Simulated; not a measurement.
# Structure optimisation: lanthanum, hcp

Level of theory: DFT, PBEsol, plane waves (420 eV) with PAW, scalar-relativistic. (PAW data from PBE, frozen cores regenerated.)

k-point mesh 10×10×5, Fermi-Dirac smearing 0.1 eV, no spin polarisation. Cell and atoms relax.

Starting structure:

```yaml
crystal:
  lattice:
    - [3.75424, 0.00000, 0.00000]
    - [-1.87712, 3.25126, 0.00000]
    - [0.00000, 0.00000, 6.13067]
  atoms:
    - { symbol: La, position: [0.33333, 0.66667, 0.25000] }
    - { symbol: La, position: [0.66667, 0.33333, 0.75000] }
```

What cell does the relaxation end in?

P6_3/mmc with a = 3.660 Å, c = 5.979 Å (c/a = 1.634); 34.68 Å³ per atom against 37.42 at the start (-7.3 %).

How much energy does the relaxation gain?

16.2 meV per atom.

Path of the relaxation (the plane waves are chosen anew near the end, which can shift the energy a little):

```json
{"step": "0", "E − E(final) (meV/atom)": "16.21", "V (Å³/atom)": "37.416", "P (GPa)": "-1.83", "max force (eV/Å)": "0.000"}
{"step": "1", "E − E(final) (meV/atom)": "2.01", "V (Å³/atom)": "35.628", "P (GPa)": "-0.68", "max force (eV/Å)": "0.000"}
{"step": "2", "E − E(final) (meV/atom)": "-0.02", "V (Å³/atom)": "34.652", "P (GPa)": "0.03", "max force (eV/Å)": "0.000"}
{"step": "3", "E − E(final) (meV/atom)": "-0.05", "V (Å³/atom)": "34.682", "P (GPa)": "0.00", "max force (eV/Å)": "0.000"}
{"step": "4", "E − E(final) (meV/atom)": "0.00", "V (Å³/atom)": "34.682", "P (GPa)": "0.00", "max force (eV/Å)": "0.000"}
```

Timing: the PBEsol relaxation behind this (2 atoms in its input) took 6.9 s (wall time) on 2 threads of Arm Neoverse V2. The host was shared, so the time is rough. The program was a development build.
